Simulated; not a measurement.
Structure search for MoW

The calculation used DFT PBE, scalar-relativistic, plane waves, PAW. Settings: cutoff 420 eV, Γ-centred meshes spaced at most about 0.3 Å⁻¹, and about 0.25 Å⁻¹ or finer for metals (2π included), Gaussian smearing. No spin polarisation.

Formation energies are uncorrected and refer to the elements' standard structures at the same level.

These are static total energies at zero pressure. Larger cells and other orderings weren't all tried, so the list isn't exhaustive. For metals, differences of a few meV/atom aren't resolved. Spin–orbit coupling, which can matter for W, is left out.

Invented guesses and database cells were relaxed alike, and ends that match in structure were merged. ΔE counts from the first row. Coordination counts all near atoms (those within 1.25 times the shortest distance at each site; a plus sign parts nearer from farther groups). The ends were matched against large subsets of the Crystallography Open Database and the Materials Project, so a missing match doesn't prove that a structure is unreported.

```tsv
#	reached from	type and space group	atoms	Å³/atom	coordination	ΔE (meV/atom)	gap on mesh (eV)	in databases	checks
1	Mo/W ordered on a cell of Cs	caesium chloride, Pm-3m (No. 221)	2	16.0	Mo 8+6, W 8+6	0	0.00	no match	no imaginary mode at Γ (other wave vectors untested)
2	a Materials Project cell	Cmmm (No. 65)	2	16.0	Mo 8+6, W 8+6	6	0.00	Materials Project	no imaginary mode at Γ (other wave vectors untested)
3	NaTl (B32) type (Fd-3m)	NaTl (B32), Fd-3m (No. 227)	4	16.0	Mo 8+6, W 8+6	7	0.00	no match	-
4	FeSi (B20) type (P2_13)	FeSi (B20), P2_13 (No. 198)	8	16.5	Mo 7+6, W 7+6	379	0.00	no match	-
5	Mo/W ordered on a cell of Sb	CuPt (L1_1), R-3m (No. 166)	2	16.4	Mo 6+6, W 6+6	399	0.00	no match	-
6	CdSe type (P6_3mc)	P6_3mc (No. 186)	4	16.7	Mo 10, W 10	829	0.00	no match	-
7	random cell	P6/mmm (No. 191)	2	17.2	Mo 8, W 8	1036	0.00	no match	-
8	random cell	rock salt, Fm-3m (No. 225)	2	18.0	Mo 6, W 6	1319	0.00	no match	-
9	CdTe type (F-43m)	zinc blende, F-43m (No. 216)	2	23.8	Mo 4, W 4	2470	0.00	no match	-
```

The first two are tied within the noise. The first: Space group Pm-3m (No. 221), cubic, a = 3.172 Å. Mo has 8 W at 2.75 Å and 6 Mo at 3.17 Å; W is surrounded by 8 Mo at 2.75 Å and 6 W at 3.17 Å. Its energy over the elements is −0.01 eV/atom. The formation energy is too near zero to say whether this cell lies below the elements. It is an invented cell; the lowest one relaxed from a database has Mo and W ordered on bcc sites, space group Cmmm (No. 65) and lies 6 meV/atom higher.

```cif
data_structure
_symmetry_space_group_name_H-M 'Pm-3m'
_symmetry_Int_Tables_number 221
_cell_length_a 3.1717
_cell_length_b 3.1717
_cell_length_c 3.1717
_cell_angle_alpha 90.000
_cell_angle_beta 90.000
_cell_angle_gamma 90.000
_cell_volume 31.91
loop_
_atom_site_label
_atom_site_type_symbol
_atom_site_symmetry_multiplicity
_atom_site_Wyckoff_symbol
_atom_site_fract_x
_atom_site_fract_y
_atom_site_fract_z
_atom_site_occupancy
Mo1 Mo 1 b 0.50000 0.50000 0.50000 1
W1 W 1 a 0.00000 0.00000 0.00000 1
```

The second: Space group Cmmm (No. 65), orthorhombic, a = 3.173 Å, b = 4.488 Å, c = 4.486 Å. Around Mo lie 4 W at 2.75 Å, 4 Mo at 2.75 Å, 4 W at 3.17 Å and 2 Mo at 3.17 Å; W is surrounded by 4 Mo at 2.75 Å, 4 W at 2.75 Å, 4 Mo at 3.17 Å and 2 W at 3.17 Å. Counting all near atoms, the first and the second both have Mo 8+6, W 8+6. Shaken at random and relaxed again, row 1 came back. Shaken at random and relaxed again, row 2 came back. Cells without such a test can be saddle points. Some structure types and database cells were kept out of the candidates from the start, so a known form may be missing.
